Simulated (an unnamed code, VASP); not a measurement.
# Two plane-wave programs on YN

```
CELL_PARAMETERS angstrom
0.00000 2.63372 2.63372
2.57736 0.00000 2.63372
2.57736 2.63372 0.00000
ATOMIC_POSITIONS crystal
Y 0.00000 0.00000 0.00000
N 0.25000 0.25000 0.25000
```

Change from the starting cell: uniaxial_x strain -2.1%.

Alike in both runs: task single point; functional r2SCAN; k mesh 8 × 8 × 8; no spin polarisation.

```csv
,VASP,unnamed code
version,VASP 6.6.1,unnamed code
potentials or method,"VASP PAW PBE potentials, release 64 (Y_sv, N)","plane waves, PAW"
plane-wave cutoff (eV),520,500
occupations,"gaussian, width 0.01 eV",fixed
valence electrons in the cell,16,16
```

|  | VASP | unnamed code | unnamed code less VASP |
| --- | --- | --- | --- |
| gap on the k mesh at the Fermi level (eV) | 2.52 | 2.52 | +0.001 |
| pressure (GPa) | 2.6 | 2.6 | -0.02 |
| largest component of the traceless stress (GPa) | 0.34 | 0.34 | +0.003 |

Caveats: the PAW data sets were made with another functional, which shifts forces and pressure a little (VASP). A k mesh can miss the band edges.
